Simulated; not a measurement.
## What a trial cell of Zr₂Ge relaxes into

These are results of DFT PBE, scalar-relativistic, plane waves, PAW, not measurements. Cutoff 420 eV, Γ-centred k mesh, Gaussian smearing, no spin polarisation in the final step.

The start puts Zr₂Ge on the fluorite structure type (Fm-3m, No. 225), with Ge in place of Ca, Zr in place of F, at a guessed volume.

```xyz
3
Lattice="0.0000 2.9078 2.9078 2.9078 0.0000 2.9078 2.9078 2.9078 0.0000" Properties=species:S:1:pos:R:3 pbc="T T T"
Zr    1.4539    1.4539    1.4539
Zr    4.3617    4.3617    4.3617
Ge    0.0000    0.0000    0.0000
```

Cell and atoms relax at zero pressure; the relaxation can't lower the symmetry of the start. After a coarse first stage the cell is made exact in the group found at 0.06 Å.

The zero of energy is the elements' standard structures at the same level; no fitted shifts are applied.

Problem. Which crystal results?

Solution. It keeps Fm-3m (No. 225). The result has the fluorite structure. Conventional cell: a = 6.445 Å. Zr has 4 Ge at 2.79 Å and 6 Zr at 3.22 Å; Ge is coordinated by 8 Zr at 2.79 Å.

```
Zr Ge
1.0
     0.00000    3.22237    3.22237
     3.22237    0.00000    3.22237
     3.22237    3.22237    0.00000
Zr Ge
2 1
Direct
  0.25000 0.25000 0.25000
  0.75000 0.75000 0.75000
  0.00000 0.00000 0.00000
```

Problem. What are its volume, energy, density and gap?

Solution. The volume per atom is 22.31 Å³ and the density is 6.33 g/cm³. The energy over the elements is -0.40 eV/atom and the gap on the 12×12×12 mesh is 0 eV (a metal).

The final run used a 12×12×12 mesh on its 3-atom cell and 0.10 eV smearing. The k mesh leaves about 4 meV/atom of noise in metals. A later test with randomly moved atoms came back to it.

Cost: 5 runs of about 4.6 core-minutes in all, on Intel Xeon 6975P-C (Granite Rapids) (shared hosts).